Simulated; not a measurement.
# Two states of NiF$_{2}$

```
F Ni
1.0
     4.68011    0.00000    0.00000
     0.00000    4.68011    0.00000
     0.00000    0.00000    3.18796
F Ni
4 2
Direct
  0.30460 0.30460 0.00000
  0.19540 0.80460 0.50000
  0.69540 0.69540 0.00000
  0.80460 0.19540 0.50000
  0.00000 0.00000 0.00000
  0.50000 0.50000 0.50000
```

Method: r2SCAN, with U_eff = 2.96 eV on Ni d, V = 0.34 eV between Ni d and F p within 2.419 Å (all-electron-ortho-atomic projectors); PAW, plane waves to 500 eV, 5×5×7 Γ-centred mesh, tetrahedron occupations, atoms fixed.

State A: Ni5 up, Ni6 down (collinear spin). State B: Ni5 up, Ni6 up (collinear spin).

**Question.** Compare the two self-consistent states.

**Answer.** State A is lower by 5.4 meV an atom at zero smearing.

```tsv
state	free energy (meV/atom)	largest moment in a small sphere (μB)	net moment (μB/cell)	gap on mesh (eV)	pressure (GPa)	largest force (eV/Å)
A	0.0	1.76	0.00	5.20	-5.4	0.03
B	5.4	1.77	4.00	4.66	-5.2	0.05
```

Origin: a known structure type with other elements, at an estimated volume, so it need not be a known compound. Caveats: empty levels are not fully converged; an odd or shifted mesh can miss the band edges, so this level's true gap may be smaller; gaps of Fe, Co and Ni magnets come out low on these datasets; forces and stress under tetrahedra may miss the slope of the energy.

Run times: of two timed runs behind this (inputs of 6 atoms), the shorter needed 43 s of wall time and the longer 55 s, on one thread (processor not recorded). The program was a development build.
